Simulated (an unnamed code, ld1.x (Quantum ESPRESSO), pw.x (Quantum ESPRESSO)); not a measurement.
## Equation-of-state test of one TM potential (Rb)

* Element: rubidium
* Generator: ld1.x (Quantum ESPRESSO) 7.5
* Type: norm-conserving Troullier–Martins (Kleinman–Bylander form)
* Functional: LDA (PW92)
* Relativity: scalar-relativistic
* Frozen core: [Kr]
* Valence charge: 1
* Reference configuration: 4d0 5s0.5 5p0.5
* Partial waves: 5p (bound): rc 4.20 bohr; 4d (bound, empty): rc 4.20 bohr; 5s (bound): rc 4.20 bohr
* Local potential: the s channel
* Core correction: Bessel-smoothed model core inside 3.40 bohr

Atomic tests: cutoffs needed: 6 Ry and 6 Ry (the cutoffs (Ry, on a coarse ladder) from which the occupation-weighted sum of valence levels, in a spherical-Bessel basis at the reference potential, stays within 10 and 1 mRy of its value at 400 Ry); ghost test: no extra level below or beside the all-electron valence levels (p, d, s, f tested) (spherical-Bessel basis up to 400 Ry, 20 bohr box); largest excitation error: -2.7 meV (all-electron minus pseudo) for 4d0 5s0 5p1, out of 5 test configurations.

Crystal test: diamond Rb in pw.x 7.5, no spin, 8³ k-points, Fermi–Dirac smearing 0.01 Ry, cutoffs 50/200 Ry. The reference is all-electron LAPW (unnamed code) with the same functional, mesh and smearing; V0 and B0 come from Birch–Murnaghan fits to the pressures at five volumes. Errors are pseudo minus all-electron; Δ is the rms difference of the E(V) curves that follow from these fits, minima aligned, over ±6 % about the mean V0. Mesh and smearing are coarse, so the numbers serve the comparison and aren't converged zero-temperature values; the lattice is a test structure that the element need not adopt.

All-electron: a0 = 9.839 Å (V0 = 119.05 Å³/atom), B0 = 1.2 GPa.

**Question.** How far does the potential miss the all-electron equation of state?

**Answer.** mean pressure error (GPa): -0.01; a0 (Å): 9.802; a0 error (%): -0.37; B0 error (%): -8.2; Δ (meV/atom): 0.4. The largest radius (4.20 bohr) exceeds half the bond length (4.03 bohr), so the spheres overlap, which is one possible source of error among others.

```json
{"V (Å³/atom)": "113.351", "P all-electron (GPa)": "0.07", "P pseudo (GPa)": "0.04"}
{"V (Å³/atom)": "116.334", "P all-electron (GPa)": "0.03", "P pseudo (GPa)": "0.01"}
{"V (Å³/atom)": "119.317", "P all-electron (GPa)": "-0.00", "P pseudo (GPa)": "-0.01"}
{"V (Å³/atom)": "122.300", "P all-electron (GPa)": "-0.03", "P pseudo (GPa)": "-0.04"}
{"V (Å³/atom)": "125.283", "P all-electron (GPa)": "-0.06", "P pseudo (GPa)": "-0.07"}
```

**Question.** At the middle volume, how do free energy and pressure move when the wave cutoff is lowered (ecutrho kept at four times it)?

**Answer.**

```json
{"cutoff (Ry)": "22", "shift of F (meV/atom)": "+0.0", "shift of P (GPa)": "+0.00"}
{"cutoff (Ry)": "30", "shift of F (meV/atom)": "+0.0", "shift of P (GPa)": "+0.00"}
{"cutoff (Ry)": "40", "shift of F (meV/atom)": "+0.0", "shift of P (GPa)": "+0.00"}
```

The run at the middle volume (29 k-points, 6 iterations) took about 30 s on one core of a shared host (Neoverse-V1, 32 threads, 247 GiB, load 17).
